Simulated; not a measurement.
Runs of the program on AlCu. It takes space group F-43m (No. 216, cubic). Conventional cell: a = 4.514 Å, b = 4.514 Å, c = 4.514 Å, α = 90.00°, β = 90.00°, γ = 90.00°. Al (site symmetry -43m) has 4 Cu at 1.95 Å as nearest neighbours. Cu (site symmetry -43m) has 4 Al at 1.95 Å as nearest neighbours. The cell was built by a generator and needn't be a form met in nature.

| task | level | cell | points for each segment of the path | gap on the mesh (eV) | pressure (GPa) | relaxed volume (Å³/atom) |
| --- | --- | --- | --- | --- | --- | --- |
| band structure | HSE06 | as given | 4 | none | 111.0 | - |
| relaxation of cell and atoms | PBE0 | relaxed | - | none | 0.0 | 21.33 |
| relaxation of cell and atoms | B3LYP | relaxed | - | none | 0.0 | 22.27 |
| single point | PBEsol0 | as given | - | none | 106.4 | - |
| single point | B3LYP | as given | - | none | 116.0 | - |
| single point | PBE0 | as given | - | none | 110.8 | - |
| relaxation of cell and atoms | HSE06 | relaxed | - | none | 0.0 | (a) |
| relaxation of cell and atoms | PBEsol0 | relaxed | - | none | 0.0 | 20.66 |

Alike in all rows: potentials or basis built-in PAW; no spin polarisation; k mesh 5 × 5 × 5; cutoff (eV) 420; smearing fermi-dirac 0.05 eV; the mesh is coarse, so values aren't converged.

**Question.** Estimate the missing entries.

**Answer.** (a) 21.39.

Caveats: all runs use coarse meshes; the PAW data sets come from PBE, with cores solved anew for the run's functional, which leaves a small shift of forces and pressure; the pressure on the cell as given is tens of GPa (some runs); the thresholds are loose for stress (some runs); the volume moved by over 15 % (some runs); the plane-wave basis is chosen anew once the cell has moved, so the energies of steps on either side of that aren't comparable (some runs).

A gap of «none» marks a metal or a gap under the smearing width.

Timing: 8 timed runs behind this (inputs of 2 atoms) took 6.2 s to 2.3 min of wall time each (median 55 s), on 2 threads of various AMD EPYC and Arm Neoverse processors, plus one NVIDIA H100 GPU for 6 of the runs. Among them: PBE0 single point, 6.2 s on 2 threads; B3LYP single point, 9.9 s on one NVIDIA H100 GPU, with 2 threads; PBE0 cell relaxation, 1.7 min on one NVIDIA H100 GPU, with 2 threads; PBEsol0 cell relaxation, 2.3 min on 2 threads. The times give a sense of scale, and aren't a controlled comparison. The hosts were shared, so the times are rough. The program was a development build.
